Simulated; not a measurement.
**Two states of CoO**

```xyz
4
Lattice="4.3282 2.1641 2.1641 2.1641 4.3282 2.1641 2.1641 2.1641 4.3282" Properties=species:S:1:pos:R:3 pbc="T T T"
Co    0.0000    0.0000    0.0000
Co    4.3282    4.3282    4.3282
O     2.1641    2.1641    2.1641
O     6.4923    6.4923    6.4923
```

Method: PBE, with U_eff = 1.77 eV on Co d (all-electron-ortho-atomic projectors); PAW, plane waves to 420 eV, 7×7×7 Γ-centred mesh, gaussian occupations (width 0.0304 eV), atoms fixed.

State A: Co1 up, Co2 up (collinear spin). State B: Co1 up, Co2 down (collinear spin).

Problem. Compare the two self-consistent states.

Solution. State B is lower by 55.3 meV an atom at zero smearing.

```tsv
state	free energy (meV/atom)	largest moment in a small sphere (μB)	net moment (μB/cell)	gap on mesh (eV)	pressure (GPa)	largest force (eV/Å)
A	55.3	2.58	6.00	0.80	-2.3	0.08
B	0.0	2.49	0.00	1.37	-4.9	0.00
```

Origin: a known structure type with other elements, at an estimated volume, so it need not be a known compound. Caveats: gaps of Fe, Co and Ni magnets come out low on these datasets; the state breaks the symmetry of the cell; an odd or shifted mesh can miss the band edges, so this level's true gap may be smaller.

Of two timed runs behind this (inputs of 4 atoms), the shorter needed 38 s of wall time and the longer 2.3 min, on one thread (processor not recorded). The program was a development build.
